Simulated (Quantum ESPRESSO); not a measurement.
# In3Hg2 (P-3m1) in Quantum ESPRESSO: further runs, part 2 of 2

Quantum ESPRESSO 7.5. Earlier steps stand in the parts before.

## 10. Real-space fields, PW91

pw.in

```
&CONTROL
  calculation = 'scf'
  prefix = 'pwscf'
  outdir = './tmp'
  pseudo_dir = './pseudo'
  tprnfor = .true.
  tstress = .true.
  disk_io = 'low'
/
&SYSTEM
  ibrav = 0
  nat = 5
  ntyp = 2
  ecutwfc = 60
  ecutrho = 440
  nbnd = 52
  input_dft = 'pw91'
  occupations = 'smearing'
  smearing = 'mv'
  degauss = 0.00734986
/
&ELECTRONS
  conv_thr = 1d-09
  electron_maxstep = 120
  mixing_beta = 0.5
  mixing_mode = 'local-TF'
/
ATOMIC_SPECIES
In   114.8180 In.pbe-dn-rrkjus_psl.0.2.2.UPF
Hg   200.5920 Hg_ONCV_PBE-1.0.oncvpsp.upf
CELL_PARAMETERS angstrom
   4.9808530500    0.0000000000    0.0000000000
  -2.4904265300    4.3135452700    0.0000000000
   0.0000000000    0.0000000000    6.0773681600
ATOMIC_POSITIONS crystal
In     0.0000000000    0.0000000000    0.0000000000
In     0.3333333300    0.6666666700    0.3499253400
In     0.6666666700    0.3333333300    0.6500746600
Hg     0.3333333300    0.6666666700    0.8395121100
Hg     0.6666666700    0.3333333300    0.1604878900
K_POINTS automatic
6 6 5 0 0 0
```

pp_density.in

```
&INPUTPP
  prefix = 'pwscf'
  outdir = './tmp'
  filplot = 'density.dat'
  plot_num = 0
/
&PLOT
  nfile = 1
  filepp(1) = 'density.dat'
  iflag = 3
  output_format = 6
  fileout = 'density.cube'
/
```

pp_potential.in

```
&INPUTPP
  prefix = 'pwscf'
  outdir = './tmp'
  filplot = 'potential.dat'
  plot_num = 11
/
&PLOT
  nfile = 1
  filepp(1) = 'potential.dat'
  iflag = 3
  output_format = 6
  fileout = 'potential.cube'
/
```

pp_potential_ks.in

```
&INPUTPP
  prefix = 'pwscf'
  outdir = './tmp'
  filplot = 'potential_ks.dat'
  plot_num = 1
/
&PLOT
  nfile = 1
  filepp(1) = 'potential_ks.dat'
  iflag = 3
  output_format = 6
  fileout = 'potential_ks.cube'
/
```

Potentials or basis: SSSP 1.3 efficiency PBE.

Launch:

```bash
$ OMP_NUM_THREADS=1 pw.x -in pw.in > pw.out
$ OMP_NUM_THREADS=1 pp.x -in pp_density.in > pp_density.out
$ OMP_NUM_THREADS=1 pp.x -in pp_potential.in > pp_potential.out
$ OMP_NUM_THREADS=1 pp.x -in pp_potential_ks.in > pp_potential_ks.out
```

pw.out:

```text
This program is part of the open-source Quantum ESPRESSO suite
     for quantum simulation of materials; please cite
         "P. Giannozzi et al., J. Phys.:Condens. Matter 21 395502 (2009);
         "P. Giannozzi et al., J. Phys.:Condens. Matter 29 465901 (2017);
         "P. Giannozzi et al., J. Chem. Phys. 152 154105 (2020);
     in publications or presentations arising from this work. More details at

     file In.pbe-dn-rrkjus_psl.0.2.2.UPF: wavefunction(s)  5S renormalized

     IMPORTANT: XC functional enforced from input :
     Exchange-correlation= PW91
                           (   1   4   2   2   0   0   0)
     Any further DFT definition will be discarded
     Please, verify this is what you really want

     Message from routine setup:
     using ibrav=0 with symmetry is DISCOURAGED, use correct ibrav instead

     G-vector sticks info
     --------------------
     sticks:   dense  smooth     PW     G-vecs:    dense   smooth      PW
     Sum        2689    1483    421               137405    55299    8347

     Using Slab Decomposition

     bravais-lattice index     =            0
     lattice parameter (alat)  =       9.4124  a.u.
     unit-cell volume          =     881.1508 (a.u.)^3
     number of atoms/cell      =            5
     number of atomic types    =            2
     number of electrons       =        79.00
     number of Kohn-Sham states=           52
     kinetic-energy cutoff     =      60.0000  Ry
     charge density cutoff     =     440.0000  Ry
     scf convergence threshold =      1.0E-09
     mixing beta               =       0.5000
     number of iterations used =            8  local-TF  mixing
     Exchange-correlation= PW91
                           (   1   4   2   2   0   0   0)

     celldm(1)=   9.412448  celldm(2)=   0.000000  celldm(3)=   0.000000
     celldm(4)=   0.000000  celldm(5)=   0.000000  celldm(6)=   0.000000

     crystal axes: (cart. coord. in units of alat)
               a(1) = (   1.000000   0.000000   0.000000 )
               a(2) = (  -0.500000   0.866025   0.000000 )
               a(3) = (   0.000000   0.000000   1.220146 )

     reciprocal axes: (cart. coord. in units 2 pi/alat)
               b(1) = (  1.000000  0.577350 -0.000000 )
               b(2) = (  0.000000  1.154701  0.000000 )
               b(3) = (  0.000000 -0.000000  0.819574 )

     PseudoPot. # 1 for In read from file:
     In.pbe-dn-rrkjus_psl.0.2.2.UPF
     Pseudo is Ultrasoft + core correction, Zval = 13.0
     Generated using "atomic" code by A. Dal Corso  v.5.0.99 svn rev. 10869
     Using radial grid of 1241 points,  6 beta functions with:
                l(1) =   0
                l(2) =   0
                l(3) =   1
                l(4) =   1
                l(5) =   2
                l(6) =   2
     Q(r) pseudized with 0 coefficients

     PseudoPot. # 2 for Hg read from file:
     Hg_ONCV_PBE-1.0.oncvpsp.upf
     Pseudo is Norm-conserving, Zval = 20.0
     Generated using ONCVPSP code by D. R. Hamann
     Using radial grid of 1262 points,  8 beta functions with:
                l(1) =   0
                l(2) =   0
                l(3) =   1
                l(4) =   1
                l(5) =   2
                l(6) =   2
                l(7) =   3
                l(8) =   3

     atomic species   valence    mass     pseudopotential
     In               13.00   114.81800     In( 1.00)
     Hg               20.00   200.59200     Hg( 1.00)

     12 Sym. Ops., with inversion, found

   Cartesian axes

     site n.     atom                  positions (alat units)
         1        In     tau(   1) = (   0.0000000   0.0000000   0.0000000  )
         2        In     tau(   2) = (  -0.0000000   0.5773503   0.4269600  )
         3        In     tau(   3) = (   0.5000000   0.2886751   0.7931860  )
         4        Hg     tau(   4) = (  -0.0000000   0.5773503   1.0243274  )
         5        Hg     tau(   5) = (   0.5000000   0.2886751   0.1958187  )

     number of k points=    27  Marzari-Vanderbilt smearing, width (Ry)=  0.0073
                       cart. coord. in units 2pi/alat
        k(    1) = (   0.0000000   0.0000000   0.0000000), wk =   0.0111111
        k(    2) = (   0.0000000   0.0000000   0.1639148), wk =   0.0222222
        k(    3) = (   0.0000000   0.0000000   0.3278296), wk =   0.0222222
        k(    4) = (   0.0000000   0.1924501   0.0000000), wk =   0.0666667
        k(    5) = (   0.0000000   0.1924501   0.1639148), wk =   0.0666667
        k(    6) = (   0.0000000   0.1924501   0.3278296), wk =   0.0666667
[... 19 lines left out ...]
        k(   26) = (  -0.1666667   0.4811252  -0.1639148), wk =   0.1333333
        k(   27) = (  -0.1666667   0.4811252  -0.3278296), wk =   0.1333333

     Dense  grid:   137405 G-vectors     FFT dimensions: (  64,  64,  80)

     Smooth grid:    55299 G-vectors     FFT dimensions: (  48,  48,  60)

     Initial potential from superposition of free atoms

     starting charge      78.9887, renormalised to      79.0000
     Starting wfcs are   47 randomized atomic wfcs +    5 random wfcs

     Self-consistent Calculation

     iteration #  1     ecut=    60.00 Ry     beta= 0.50
     Davidson diagonalization with overlap
     ethr =  1.00E-02,  avg # of iterations =  6.5

     Threshold (ethr) on eigenvalues was too large:
     Diagonalizing with lowered threshold

     Davidson diagonalization with overlap
     ethr =  1.01E-04,  avg # of iterations =  7.5

     total energy              =   -1055.58251306 Ry
     estimated scf accuracy    <       0.08491503 Ry

     iteration #  2     ecut=    60.00 Ry     beta= 0.50
     Davidson diagonalization with overlap
     ethr =  1.07E-04,  avg # of iterations =  1.0
[... 4 lines left out ...]
     iteration #  3     ecut=    60.00 Ry     beta= 0.50
     Davidson diagonalization with overlap
     ethr =  3.78E-05,  avg # of iterations =  3.2

     total energy              =   -1055.57721960 Ry
     estimated scf accuracy    <       0.00045959 Ry

     iteration #  4     ecut=    60.00 Ry     beta= 0.50
     Davidson diagonalization with overlap
     c_bands:  1 eigenvalues not converged
     ethr =  5.82E-07,  avg # of iterations = 10.2

     total energy              =   -1055.57756487 Ry
     estimated scf accuracy    <       0.00005326 Ry

     iteration #  5     ecut=    60.00 Ry     beta= 0.50
     Davidson diagonalization with overlap
     ethr =  6.74E-08,  avg # of iterations =  3.4

     total energy              =   -1055.57756332 Ry
     estimated scf accuracy    <       0.00002077 Ry
[... 47 lines left out ...]
     total energy              =   -1055.57756955 Ry
     estimated scf accuracy    <          4.9E-09 Ry

     iteration # 13     ecut=    60.00 Ry     beta= 0.50
     Davidson diagonalization with overlap
     ethr =  6.25E-12,  avg # of iterations =  4.0

     End of self-consistent calculation

          k = 0.0000 0.0000 0.0000 (  6935 PWs)   bands (ev):

  -104.1920-104.1918 -52.5616 -52.5591 -52.5543 -52.5543 -52.5515 -52.5515
    -3.4630  -3.4630  -3.3984  -3.3623  -3.3623  -3.3526  -3.3457  -3.3457
    -3.2455  -3.2428  -3.2428  -3.2249  -3.2249  -3.1883  -3.1883   1.7676
     3.4153   3.6949   3.6949   3.8389   3.8389   3.8962   4.1624   4.1624
     4.4161   4.4161   6.9326   6.9483  10.0454  11.4457  11.4478  11.4478
    12.5370  12.5370  14.0768  14.2326  14.8385  14.8385  15.5391  16.2046
    16.2046  18.1740  18.1878  18.1878
[... 233 lines left out ...]
  -104.1919-104.1919 -52.5613 -52.5600 -52.5545 -52.5535 -52.5518 -52.5513
    -3.4185  -3.4089  -3.3872  -3.3571  -3.3533  -3.3187  -3.3158  -3.3087
    -3.2984  -3.2770  -3.2701  -3.2648  -3.2391  -3.2312  -3.1458   3.0788
     3.5346   3.7309   3.7786   3.8198   3.8485   3.9697   4.0913   4.1166
     4.3704   4.3997   4.9761   6.8144   8.0854   9.8618  10.3072  11.5777
    11.7394  13.0232  14.6895  15.5784  15.9745  16.5765  17.0963  17.7180
    18.1265  18.5696  19.3536  19.5840

          k =-0.1667 0.4811-0.1639 (  6914 PWs)   bands (ev):

  -104.1919-104.1919 -52.5611 -52.5603 -52.5546 -52.5531 -52.5521 -52.5513
    -3.4198  -3.3957  -3.3759  -3.3618  -3.3377  -3.3328  -3.3260  -3.3070
    -3.3060  -3.2878  -3.2837  -3.2638  -3.2511  -3.2276  -3.1544   3.2351
     3.4173   3.6323   3.8268   3.8852   3.9624   4.0454   4.1030   4.1750
     4.3525   4.5001   5.5999   6.7037   7.5767   8.5899  10.5462  11.0273
    11.8047  12.7931  14.1082  14.9534  15.6813  17.0838  17.8288  18.2752
    19.1964  19.7814  20.2712  20.4494

          k =-0.1667 0.4811-0.3278 (  6913 PWs)   bands (ev):

  -104.1919-104.1919 -52.5611 -52.5603 -52.5546 -52.5531 -52.5521 -52.5513
    -3.4134  -3.3967  -3.3722  -3.3526  -3.3434  -3.3268  -3.3090  -3.3075
    -3.2981  -3.2909  -3.2667  -3.2629  -3.2456  -3.2369  -3.1730   3.3174
     3.6512   3.7214   3.8153   3.8330   3.9519   4.0003   4.0355   4.0525
     4.3433   4.7412   5.5265   6.1054   7.2809   7.8487  10.1064  12.2853
    12.8613  14.2137  14.6223  15.3446  15.7068  16.7491  16.9626  17.8625
    18.1590  19.0009  19.9331  20.2114

     the Fermi energy is    11.5606 ev

!    total energy              =   -1055.57756956 Ry
     estimated scf accuracy    <          2.4E-10 Ry
     smearing contrib. (-TS)   =      -0.00006158 Ry
     internal energy E=F+TS    =   -1055.57750798 Ry

     The total energy is F=E-TS. E is the sum of the following terms:
     one-electron contribution =    -530.16342290 Ry
     hartree contribution      =     303.84307026 Ry
     xc contribution           =    -198.68478459 Ry
     ewald contribution        =    -630.57237075 Ry

     convergence has been achieved in  13 iterations

     Forces acting on atoms (cartesian axes, Ry/au):

     atom    1 type  1   force =     0.00000000    0.00000000    0.00000000
     atom    2 type  1   force =    -0.00000000   -0.00000000    0.00255453
     atom    3 type  1   force =     0.00000000    0.00000000   -0.00255453
     atom    4 type  2   force =    -0.00000000    0.00000000   -0.01921968
     atom    5 type  2   force =     0.00000000    0.00000000    0.01921968

     Total force =     0.027420     Total SCF correction =     0.000026

     Computing stress (Cartesian axis) and pressure

          total   stress  (Ry/bohr**3)                   (kbar)     P=       42.81
   0.00026001   0.00000000   0.00000000           38.25        0.00        0.00
   0.00000000   0.00026001   0.00000000            0.00       38.25        0.00
  -0.00000000  -0.00000000   0.00035298           -0.00       -0.00       51.92

=------------------------------------------------------------------------------=
   JOB DONE.
=------------------------------------------------------------------------------=
```

Run time: 5.1 min. Hardware: 1 thread of Intel Xeon Platinum 8488C (Sapphire Rapids), shared host; peak memory 0.69 GiB.

Results:

| Quantity | Value |
| --- | --- |
| Free energy | -14361.8645 eV |
| Pressure | 4.3 GPa |
| Largest force | 0.494 eV/Å |
| Band gap on the k mesh | none (metal or under the smearing width) |

Forces in eV/Å, atoms in the order of the input:
```
In   0.000  0.000  0.000
In   0.000  0.000  0.066
In   0.000  0.000 -0.066
Hg   0.000  0.000 -0.494
Hg   0.000  0.000  0.494
```

Stress tensor (GPa, compression positive):
```
3.82 0.00 0.00
0.00 3.82 0.00
0.00 0.00 5.19
```

Levels at points of the mesh, in eV from the Fermi level:
```csv
k point,band 35,band 36,band 37,band 38,band 39,band 40,band 41,band 42,band 43,band 44
"(0.00, 0.00, 0.00)",-4.63,-4.61,-1.52,-0.11,-0.11,-0.11,0.98,0.98,2.52,2.67
"(0.00, -0.50, 0.00)",-6.82,-3.24,-2.65,-2.53,-2.45,-2.15,-0.42,2.15,2.52,2.65
```

Caveat: the potentials were made for another functional, which shifts forces and pressure.
